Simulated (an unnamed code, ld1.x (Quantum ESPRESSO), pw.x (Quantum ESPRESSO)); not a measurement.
# What a changed setting does to a pw.x run (sc Ca)

Potential: PAW, ld1.x (Quantum ESPRESSO) 7.5, PBE; core [Ne], reference 3s2 3p6 3d0 4s1.5 4p0; waves: 3s (bound): rcut 1.50, rcutus 1.65 bohr; 4s (bound): rcut 1.50, rcutus 1.65 bohr; 3p (bound): rcut 1.95, rcutus 2.45 bohr; 4p (bound, empty): rcut 1.95, rcutus 2.45 bohr; 3d (bound, empty): rcut 2.25, rcutus 2.60 bohr; 3d channel at 0.05 Ry: rcut 2.25, rcutus 2.60 bohr; local part: all-electron potential smoothed inside 2.40 bohr (lloc = -1); core correction: Bessel-smoothed model core inside 1.40 bohr; augmentation: PSQ, inside the norm-conserving radii.

The reference run (k-mesh 9³, cutoffs 40/320 Ry, Fermi–Dirac 0.01 Ry, mixing_beta 0.4, conv_thr 1e-9, no spin) gives -0.02 GPa at 44.292 Å³/atom, where all-electron LAPW gives -0.01 GPa. This run, with its own iteration cap, changes k-mesh points per axis to 1, a wrong or extreme entry chosen on purpose.

```
&control
  calculation='scf', prefix='x', pseudo_dir='./', outdir='./tmp', tstress=.true., disk_io='none'
/
&system
  ibrav=0, nat=1, ntyp=1, ecutwfc=40, ecutrho=320, nbnd=12,
  occupations='smearing', smearing='fd', degauss=0.01
/
&electrons
  conv_thr=1e-09, mixing_beta=0.4, electron_maxstep=70
/
ATOMIC_SPECIES
Ca 1.0 Ca.UPF
CELL_PARAMETERS angstrom
  3.53814068 0.00000000 0.00000000
  0.00000000 3.53814068 0.00000000
  0.00000000 0.00000000 3.53814068
ATOMIC_POSITIONS crystal
Ca 0.0000 0.0000 0.0000
K_POINTS automatic
1 1 1 0 0 0
```

```bash
pw.x < Ca.scf.in > Ca.scf.out
```

How does the run end?

It converges in 12 iterations; the free energy moves by -4.71 eV/atom and the pressure by -4.48 GPa. The result is not a property of the crystal.

```
Message from routine setup:
     using ibrav=0 with symmetry is DISCOURAGED, use correct ibrav instead
     lattice parameter (alat)  =       6.6861  a.u.
     unit-cell volume          =     298.8972 (a.u.)^3
     number of electrons       =        10.00
     number of Kohn-Sham states=           12
     kinetic-energy cutoff     =      40.0000  Ry
     charge density cutoff     =     320.0000  Ry
     scf convergence threshold =      1.0E-09
     Exchange-correlation= SLA  PW   PBX  PBC
     number of k points=     1  Fermi-Dirac smearing, width (Ry)=  0.0100
     iteration #  1     ecut=    40.00 Ry     beta= 0.40
     total energy              =    -133.84258938 Ry
     estimated scf accuracy    <       0.20085041 Ry
     iteration #  2     ecut=    40.00 Ry     beta= 0.40
     total energy              =    -133.82296441 Ry
     estimated scf accuracy    <       0.03985051 Ry
     iteration #  3     ecut=    40.00 Ry     beta= 0.40
     total energy              =    -133.84399327 Ry
     estimated scf accuracy    <       0.00608892 Ry
     iteration #  4     ecut=    40.00 Ry     beta= 0.40
     total energy              =    -133.84020222 Ry
     estimated scf accuracy    <       0.01493210 Ry
     iteration #  5     ecut=    40.00 Ry     beta= 0.40
     total energy              =    -133.84093867 Ry
     estimated scf accuracy    <       0.00029025 Ry
     iteration #  6     ecut=    40.00 Ry     beta= 0.40
     total energy              =    -133.84108420 Ry
     estimated scf accuracy    <       0.00000166 Ry
     iteration #  7     ecut=    40.00 Ry     beta= 0.40
     total energy              =    -133.84108435 Ry
     estimated scf accuracy    <       0.00001032 Ry
     iteration #  8     ecut=    40.00 Ry     beta= 0.40
     total energy              =    -133.84108424 Ry
     estimated scf accuracy    <       0.00000101 Ry
     iteration #  9     ecut=    40.00 Ry     beta= 0.40
     total energy              =    -133.84108454 Ry
     estimated scf accuracy    <       0.00000017 Ry
     iteration # 10     ecut=    40.00 Ry     beta= 0.40
     total energy              =    -133.84108454 Ry
     estimated scf accuracy    <          9.1E-09 Ry
     iteration # 11     ecut=    40.00 Ry     beta= 0.40
     total energy              =    -133.84108455 Ry
     estimated scf accuracy    <          6.4E-09 Ry
     iteration # 12     ecut=    40.00 Ry     beta= 0.40
     the Fermi energy is     2.8521 ev
!    total energy              =    -133.84108456 Ry
     estimated scf accuracy    <          9.5E-10 Ry
     smearing contrib. (-TS)   =      -0.00000008 Ry
     The total energy is F=E-TS. E is the sum of the following terms:
     one-electron contribution =     -39.99200801 Ry
     hartree contribution      =      21.42273457 Ry
     xc contribution           =     -10.25421791 Ry
     ewald contribution        =     -42.43565484 Ry
     one-center paw contrib.   =     -62.58193828 Ry
     convergence has been achieved in  12 iterations
          total   stress  (Ry/bohr**3)                   (kbar)     P=      -45.05
     Message from routine punch:
     Nothing written, as per user request (disk_io='none')
```

The run took about 7.8 s on one core of a shared host (Neoverse-V1, 64 threads, 495 GiB, load 26).
